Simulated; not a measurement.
# Pt (square sheet): how the settings move a single-point run

How sensitive is a single-point run of Pt (square sheet) to its settings? A reference run comes first, then one run with altered input.

Computed with an electronic-structure code (reference: DFT, PBE, all-electron LAPW, scalar-relativistic, unless a step's input says otherwise).

## 1. The starting structure

It takes space group P4/mmm (No. 123, tetragonal). Conventional cell: a = 2.446 Å, b = 2.446 Å, c = 16.000 Å, α = 90.00°, β = 90.00°, γ = 90.00°. Pt (site symmetry 4/mmm) is surrounded by 4 Pt at 2.45 Å.

Coordinates:

```
CELL_PARAMETERS angstrom
2.44618 0.00000 0.00000
0.00000 2.44618 0.00000
0.00000 0.00000 16.00000
ATOMIC_POSITIONS crystal
Pt 0.00000 0.00000 0.50000
```

## 2. Reference

input.yaml

```yaml
crystal:
  lattice:
    - [2.4461764097, 0.0, 0.0]
    - [0.0, 2.4461764097, 0.0]
    - [0.0, 0.0, 16.0]
  atoms:
    - { symbol: Pt, position: [0.0, 0.0, 0.5] }
kpoints:
  mp_grid: { grid: [14, 14, 1] }
  band_path:
    path:
      - [0.0, 0.0, 0.0]
      - [0.0, 0.5, 0.0]
      - [0.5, 0.5, 0.0]
      - [0.0, 0.0, 0.0]
      - [0.0, 0.0, 0.5]
      - [0.0, 0.5, 0.5]
      - [0.5, 0.5, 0.5]
      - [0.0, 0.0, 0.5]
      - [0.0, 0.5, 0.0]
    npoints: 8
scf:
  occupations: { method: fermi_dirac, width: 0.02 }
hamiltonian:
  xc: pbe
  pseudopotentials: { kind: all_electron, lapw: { basis_error: 0.001 } }
output:
  forces: true
  stress: true
  eigenvalues: true
efield:
  axis: 3
  amplitude: 0
  dipole_correction: true
```

On the command line:

```sh
dft run input.yaml --threads 2 --pin off --max-ram 4096MiB --backend cpu --events-out ev --progress --plain --runs-dir out
```

From the output:

```text
[...]
Basis set: ecut = 364.84092769593923 eV, 1541 PW (Γ), exchange–correlation at level 2
[...]
k-points: 36 of 196
[...]
SCF iter   1: F=—  HF=-500956.205872 eV  |F-HF|=—  |Δ(HF+E_count)|=         —  Δρ=1.73e-2  dr2=3.24e-1  ethr=6.77e-4  p=-0.000 e·Å  D=-1.06e-14 V/Å  ΔV_dip=0.00 eV  dr2_dipole=5.46e-28  V_vac-E_F(+/−)=4.94/4.94 eV  ⟨swp⟩=2.5  Hψ=6239  notcnv=0
[...]
preconditioner: auto → LDOS  [metal: Δε(μ)=0.017 eV  Ē_g=9.767 eV  σ=0.020 eV  W_gap=0.21  n_scr=12 (ndim 8)  ℏωp=12.0 eV  f_vac=0.780  D(μ)=2.37/eV (n_scr^D=10)  β→1.0]
SCF iter   2: F=—  HF=-500955.930492 eV  |F-HF|=—  |Δ(HF+E_count)|=   2.75e-1  Δρ=6.14e-3  dr2=5.32e-2  ethr=6.76e-4  p=0.000 e·Å  D=6.18e-14 V/Å  ΔV_dip=-0.00 eV  dr2_dipole=1.19e-26  V_vac-E_F(+/−)=6.90/6.90 eV  ⟨swp⟩=3.5  Hψ=3483  notcnv=0
[...]
SCF iter   6: F=—  HF=-500955.913478 eV  |F-HF|=—  |Δ(HF+E_count)|=   3.63e-5  Δρ=2.81e-5  dr2=4.76e-7  ethr=5.62e-8  p=0.000 e·Å  D=8.70e-14 V/Å  ΔV_dip=-0.00 eV  dr2_dipole=6.22e-26  V_vac-E_F(+/−)=6.04/6.04 eV  ⟨swp⟩=3.0  Hψ=3230  notcnv=0
SCF iter   7: F=-500955.913480 eV  HF=-500955.913480 eV  |F-HF|=2.58e-8  |Δ(HF+E_count)|=   2.06e-6  Δρ=3.22e-6  dr2=4.52e-9  ethr=9.91e-10  p=0.000 e·Å  D=1.04e-13 V/Å  ΔV_dip=-0.00 eV  dr2_dipole=4.76e-26  V_vac-E_F(+/−)=6.04/6.04 eV  ⟨swp⟩=3.0  Hψ=3205  not
[...]
SCF converged after 7 iterations
Free energy (F): -500955.913480 eV
[...]
E sigma→0 (E₀):  -500955.912657 eV
[...]
Fermi energy:    -0.589432 eV
Dipole field:    D = 0.000000 V/Å  (p = 0.000000 e·Å, saw-weighted, corrected)
[...]
  P = ⅓ Tr σ = 2.9051 GPa (29.051 kbar)
[...]
```

It took 78 s on 2 threads of Intel Xeon at 2.50GHz (Skylake/Cascade Lake), shared host; peak memory 0.71 GiB.

## 3. Changing settings: symmetry.detect false, mp_grid.grid [18, 18, 1]

input.yaml: that of step 2 with these lines changed.

```diff
@@ -7,4 +7,5 @@
     - { symbol: Pt, position: [0.0, 0.0, 0.5] }
+  symmetry: { detect: false }
 kpoints:
-  mp_grid: { grid: [14, 14, 1] }
+  mp_grid: { grid: [18, 18, 1] }
   band_path:
```

On the command line:

```sh
dft run input.yaml --threads 2 --pin off --max-ram 4096MiB --backend cpu --events-out ev --progress --plain --runs-dir out
```

The program printed:

```text
LAPW: plane waves up to 9.786 Å⁻¹, error target 1.0e-3 eV per atom; small_component_spin mean_spin; Pt in spheres of 1.223 Å, 48 of its electrons in bands, Dirac shells []
Engine: dft
Pseudopotentials: kind: all_electron
Pseudopotential: Pt, LAPW, valence charge 48, Koelling and Harmon's equation, gaussian nucleus
Functional definition: PBE
  parameter kappa = 0.804
  parameter beta = 0.06672455060314922
  exchange = pbe_x(kappa = kappa, mu = beta*pi^2/3)
  correlation = pbe_c(beta = beta)
Crystal: 1 atoms, lattice volume = 95.740 Å³
Basis set: ecut = 364.84092769593923 eV, 1541 PW (Γ), exchange–correlation at level 2
Bands: 29, of which v1, the nominal top of the filled ones, is band 24 counted from 1 (23 counted from 0)
Symmetry: 1 space group operations
k-points: 164 of 324 (time reversal used)
Non-local potential: Pt, projectors of the file, none
Initial density: superposition of atomic densities (neutral atoms: chi_scale 0, normalization atom)
Initial wavefunctions: plane waves of lowest kinetic energy (no species holds an atomic orbital)
Functional: x = pbe(κ = 0.804, μ = 0.2195149727645171), c = pbe(β = 0.06672455060314922)
iter 1 solved again at ethr=6.78e-4 eV; its pass at ethr=1.00e-1 eV (dr2=3.25e-1 eV) is discarded
SCF iter   1: F=—  HF=-500956.194266 eV  |F-HF|=—  |Δ(HF+E_count)|=         —  Δρ=1.76e-2  dr2=3.25e-1  ethr=6.78e-4  p=-0.000 e·Å  D=-1.06e-14 V/Å  ΔV_dip=0.00 eV  dr2_dipole=5.51e-27  V_vac-E_F(+/−)=4.98/4.98 eV  ⟨swp⟩=2.4  Hψ=28423  notcnv=0
efield: sawtooth ramp at fractional position 0.9500 (placed from the atoms, in the widest stretch of the axis that holds none; the zero of the levels goes with the place), width 0.1000; the density the first Hamiltonian is built on has a dipole p = 0.000 e·Å; the dipole correction subtracts the counter field D = 1.11e-14 V/Å, which shifts the + side's vacuum level by -0.00 eV against the − side's; the planar-averaged density in the ramp window peaks in size at 5.5e-7 e/Å³
preconditioner: auto → LDOS  [metal: Δε(μ)=0.020 eV  Ē_g=9.777 eV  σ=0.020 eV  W_gap=0.24  n_scr=12 (ndim 8)  ℏωp=12.0 eV  f_vac=0.780  D(μ)=2.03/eV (n_scr^D=8)  β→1.0]
iter 2 solved again at ethr=4.43e-5 eV; its pass at ethr=6.77e-4 eV (dr2=2.12e-2 eV) is discarded
SCF iter   2: F=—  HF=-500955.871680 eV  |F-HF|=—  |Δ(HF+E_count)|=   3.23e-1  Δρ=6.53e-3  dr2=2.13e-2  ethr=4.43e-5  p=0.000 e·Å  D=8.84e-13 V/Å  ΔV_dip=-0.00 eV  dr2_dipole=5.64e-24  V_vac-E_F(+/−)=6.35/6.35 eV  ⟨swp⟩=2.0  Hψ=25681  notcnv=0
SCF iter   3: F=—  HF=-500955.916512 eV  |F-HF|=—  |Δ(HF+E_count)|=   4.48e-2  Δρ=3.05e-3  dr2=7.27e-3  ethr=4.43e-5  p=-0.000 e·Å  D=-8.01e-11 V/Å  ΔV_dip=0.00 eV  dr2_dipole=5.33e-20  V_vac-E_F(+/−)=6.01/6.01 eV  ⟨swp⟩=3.0  Hψ=15700  notcnv=0
SCF iter   4: F=—  HF=-500955.903555 eV  |F-HF|=—  |Δ(HF+E_count)|=         —  Δρ=1.31e-3  dr2=1.96e-3  ethr=1.52e-5  p=-0.000 e·Å  D=-1.85e-10 V/Å  ΔV_dip=0.00 eV  dr2_dipole=2.99e-19  V_vac-E_F(+/−)=5.99/5.99 eV  ⟨swp⟩=3.0  Hψ=14636  notcnv=0
the basis was enlarged: its passes take 211.3 KiB over the memory plan, 2 of 2 planned eigensolver slots
SCF iter   5: F=—  HF=-500955.902021 eV  |F-HF|=—  |Δ(HF+E_count)|=   1.53e-3  Δρ=4.22e-4  dr2=2.02e-4  ethr=4.09e-6  p=0.000 e·Å  D=7.08e-9 V/Å  ΔV_dip=-0.00 eV  dr2_dipole=4.39e-16  V_vac-E_F(+/−)=6.04/6.04 eV  ⟨swp⟩=2.1  Hψ=14352  notcnv=0
SCF iter   6: F=—  HF=-500955.901911 eV  |F-HF|=—  |Δ(HF+E_count)|=   1.10e-4  Δρ=7.02e-5  dr2=5.58e-6  ethr=4.21e-7  p=0.000 e·Å  D=1.84e-9 V/Å  ΔV_dip=-0.00 eV  dr2_dipole=2.20e-18  V_vac-E_F(+/−)=6.06/6.06 eV  ⟨swp⟩=3.0  Hψ=14630  notcnv=0
SCF iter   7: F=—  HF=-500955.901907 eV  |F-HF|=—  |Δ(HF+E_count)|=   4.45e-6  Δρ=2.02e-5  dr2=2.13e-7  ethr=1.16e-8  p=-0.000 e·Å  D=-7.03e-8 V/Å  ΔV_dip=0.00 eV  dr2_dipole=4.23e-14  V_vac-E_F(+/−)=6.07/6.07 eV  ⟨swp⟩=2.6  Hψ=13766  notcnv=0
SCF iter   8: F=-500955.901907 eV  HF=-500955.901907 eV  |F-HF|=2.91e-8  |Δ(HF+E_count)|=   3.37e-7  Δρ=3.33e-6  dr2=5.87e-9  ethr=4.43e-10  p=0.000 e·Å  D=5.64e-9 V/Å  ΔV_dip=-0.00 eV  dr2_dipole=4.37e-15  V_vac-E_F(+/−)=6.07/6.07 eV  ⟨swp⟩=3.0  Hψ=14473  notcnv=0
SCF 1 converged in 8 iterations: F = -500955.901907 eV  dr2 = 5.87e-9
NSCF: frozen V_eff on 65 k-points
efield: sawtooth ramp at fractional position 0.9500 (kept from the solve that this one continues, or follows in the run), width 0.1000; the density the first Hamiltonian is built on has a dipole p = 0.000 e·Å; the dipole correction subtracts the counter field D = 5.60e-9 V/Å, which shifts the + side's vacuum level by -0.00 eV against the − side's; the planar-averaged density in the ramp window peaks in size at 2.8e-8 e/Å³
SCF converged after 8 iterations
Free energy (F): -500955.901907 eV
Harris-Foulkes:  -500955.901907 eV  (|F-HF|=2.91e-8)
Internal energy: -500955.899707 eV  (E = F + TS)
E sigma→0 (E₀):  -500955.900807 eV
Entropy (-TS):   -0.002200 eV (-2.200 meV/atom)
Fermi energy:    -0.613379 eV
Dipole field:    D = 0.000000 V/Å  (p = 0.000000 e·Å, saw-weighted, corrected)
Work function:   Φ+ = 6.0662 eV   Φ− = 6.0662 eV
Levels:          The Fermi level and band energies are counted from a zero that moves with the ramp; work functions are not
--- Per-component energies (eV) ---
  E_band       = -7618.314999
  E_kinetic    = 568893.865335
  E_xc         = -9693.012746
  E_efield     = 0.000000  (sawtooth field / dipole correction)
  E_electrostatic = -1060156.752296  (all electrons and nuclei)
  E_smearing   = -0.002200  (= −TS)
  E_closure    = 0.000000  (closes the sum)
  E_atoms      = -500951.217831  (free atoms, spherical and without spin; not in F)
  Σ components = -500955.901907   (vs F -500955.901907, Δ=0.00e0)
  Basis errors (estimates in eV, not in F): energy 5.0e-4 per atom: plane waves 4.5e-4 (2.8e-4 summed), levels above the bands 1.4e-194, relativity 1.2e-7, radial functions 4.3e-5, core shells 5.4e-8; eigenvalues (radial functions only) 1.1e-6; not estimated: angular momenta, meshes, grids; target (lapw.basis_error) 1.0e-3; muffin-tin radii Pt 1.223 Å
--- Forces (eV/Å), atoms counted from 1 ---
  atom   1  Pt     0.00000000    -0.00000000     0.00000037
  max |Σ_I F_I| component: 3.69e-7 eV/Å
--- Stress (GPa, compression-positive) ---
        4.372470       0.000000       0.000000
        0.000000       4.372471       0.000000
        0.000000       0.000000       0.000418
  P = ⅓ Tr σ = 2.9151 GPa (29.151 kbar)
--- Band table (eV; the first three rows and the last of 164) ---
  k-point 0: bands = ["-516.1135", "-516.1135", "-515.9679", "-303.4473", "-303.4131", "-303.3290", "-303.3290", "-303.2594", "-98.6471", "-67.1948", "-67.1948", "-67.1226", "-67.0932", "-67.0217", "-67.0217", "-66.9947", "-52.6192", "-52.6192", "-52.5067", "-8.4238", "-7.2491", "-3.3062", "-0.5898", "-0.5898", "0.5846", "0.8164", "5.0990", "5.7982", "6.2566"]
  k-point 1: bands = ["-516.1135", "-516.1135", "-515.9679", "-303.4473", "-303.4131", "-303.3290", "-303.3290", "-303.2594", "-98.6452", "-67.1951", "-67.1947", "-67.1225", "-67.0932", "-67.0219", "-67.0217", "-66.9946", "-52.6479", "-52.6168", "-52.5039", "-8.3017", "-7.1566", "-3.2673", "-0.9624", "-0.5768", "0.4737", "1.1551", "5.1736", "5.8887", "6.3308"]
  k-point 2: bands = ["-516.1135", "-516.1135", "-515.9679", "-303.4473", "-303.4131", "-303.3290", "-303.3290", "-303.2594", "-98.6397", "-67.1958", "-67.1942", "-67.1222", "-67.0933", "-67.0223", "-67.0216", "-66.9944", "-52.7301", "-52.6100", "-52.4957", "-7.9981", "-6.8273", "-3.1529", "-1.6699", "-0.5391", "0.1654", "1.7828", "5.3973", "6.1547", "6.5531"]
  k-point 163: bands = ["-516.1135", "-516.1135", "-515.9679", "-303.4472", "-303.4131", "-303.3290", "-303.3290", "-303.2594", "-98.5206", "-67.1986", "-67.1986", "-67.1154", "-67.0954", "-67.0263", "-67.0263", "-66.9900", "-53.4233", "-53.4233", "-52.3215", "-7.3776", "-3.9880", "-3.9880", "-0.8361", "2.8412", "7.7543", "7.7543", "12.2944", "13.2449", "13.4084"]
```

It took 4.1 min on 2 threads of Intel Xeon at 2.50GHz (Skylake/Cascade Lake), shared host; peak memory 2.2 GiB.

Changing the use of symmetry and k-point mesh moves the energy by +11.6 meV/atom. Sampling errors of the energy have no fixed sign. Of the settings changed, the mesh is the one that moves energies this far. Cost: 8 SCF cycles against 7, 4.1 min against 78 s.

## 4. Side by side

| run | ending | energy change | gap (eV) | force (eV/Å) | cycles | time |
| --- | --- | --- | --- | --- | --- | --- |
| reference | converged | 0 | 0.00 | 0.00 | 7 | 78 s |
| 1: symmetry.detect false, mp_grid.grid [18, 18, 1] | converged | +11.6 meV/atom | 0.00 | 0.00 | 8 | 4.1 min |

Residual by cycle in the longest SCF loop of each run; runs are numbered as in the table. The quantity is the density residual dr2, in eV.

| cycle | reference | run 1 |
| --- | --- | --- |
| 1 | 0.324 | 0.325 |
| 2 | 0.0532 | 0.0213 |
| 3 | 0.00205 | 0.00727 |
| 4 | 4.0e-4 | 0.00196 |
| 5 | 2.7e-5 | 2.0e-4 |
| 6 | 4.8e-7 | 5.6e-6 |
| 7 | 4.5e-9 | 2.1e-7 |
| 8 | - | 5.9e-9 |

What this shows: Changing the use of symmetry and k-point mesh moves the energy by +11.6 meV/atom. Sampling errors of the energy have no fixed sign. Of the settings changed, the mesh is the one that moves energies this far. Cost: 8 SCF cycles against 7, 4.1 min against 78 s.
